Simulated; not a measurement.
# Relaxing HgO in the rocksalt type

First guess:

```yaml
crystal:
  lattice:
    - [0.00000, 2.23228, 2.23228]
    - [2.23228, 0.00000, 2.23228]
    - [2.23228, 2.23228, 0.00000]
  atoms:
    - { symbol: Hg, position: [0.00000, 0.00000, 0.00000] }
    - { symbol: O, position: [0.50000, 0.50000, 0.50000] }
```

Theory: DFT, PBE, PAW with the program's default frozen-core files, scalar-relativistic.

Cell and atoms relax within the symmetry of the start on a 13×13×13 k mesh with 0.05 eV Fermi–Dirac smearing.

The start is built from a prototype, known or not as a phase of this compound; the cutoff is 420 eV.

No spin–orbit coupling, which matters for the heavy atoms here.

What is the pressure of the first guess?

68.9 GPa.

What does it relax to?

a = 4.922 Å, b = 4.922 Å, c = 4.922 Å, α = 90.00°, β = 90.00°, γ = 90.00° (conventional cell), 14.90 Å³ per atom:
```xyz
2
Lattice="0.0000 2.4609 2.4609 2.4609 0.0000 2.4609 2.4609 2.4609 0.0000" Properties=species:S:1:pos:R:3 pbc="T T T"
Hg    0.0000    0.0000    0.0000
O     2.4609    2.4609    2.4609
```

How much energy does the relaxation release?

608 meV/atom.

Timing: the run behind this (2 atoms in its input) took 16 s of wall time on one thread (processor not recorded). The program was a development build.
